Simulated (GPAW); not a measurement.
Crystal: TiSi2.

```xyz
3
Lattice="4.3746 0.0000 0.0000 -2.1873 3.7885 0.0000 0.0000 0.0000 2.5610" Properties=species:S:1:pos:R:3 pbc="T T T"
Ti    0.0000    0.0000    0.0000
Si    0.0000    2.5257    1.2805
Si    2.1873    1.2628    1.2805
```

The cell was built by a generator and needn't be a form met in nature.

| Item | Value |
| --- | --- |
| Program | GPAW 26.7.0 |
| Task | relaxation of cell and atoms |
| Functional | PBE |
| Dispersion | D3(op) |
| Potentials or basis | GPAW PAW data sets (gpaw-data 1.2.1) |
| Cutoff | 600 eV |
| Basis | pw |
| k mesh | 6 × 6 × 9 |
| Occupations | fermi-dirac, width 0.05 eV |
| Spin | no spin polarisation |

At the start: pressure -3.6 GPa; volume 14.15 Å³/atom.

Q: Where does the relaxation end?

A: Over 6 steps the energy falls by 4.7 meV/atom and the volume is 13.74 Å³/atom (-2.9 %); space group P6/mmm (No. 191, to 0.05 Å).

Step by step:
```
step  energy change (eV)  largest force (eV/Å)  pressure (GPa)  volume (Å³)
   1              0.0000                0.0000           -3.60        42.45
   2             -0.0039                0.0000           -3.08        42.25
   3             -0.0132                0.0000            0.36        41.09
   4             -0.0134                0.0000            0.19        41.14
   5             -0.0140                0.0000           -0.10        41.22
   6             -0.0142                0.0000           -0.11        41.22
```

Final structure:
```
Ti Si
1.0
     4.31504    0.00000    0.00000
    -2.15752    3.73693    0.00000
     0.00000    0.00000    2.55604
Ti Si
1 2
Cartesian
  0.0000 0.0000 0.0000
  0.0000 2.4913 1.2780
  2.1575 1.2456 1.2780
```

Caveat: the real-space grid changes only in steps as the cell moves; pairwise dispersion overbinds metals, which lowers pressure and volume.

The GPAW run behind this (3 atoms in its input) needed 76 s of wall time on one thread of Intel Xeon Platinum 8488C (Sapphire Rapids). The host was shared with other jobs, which can slow a run.
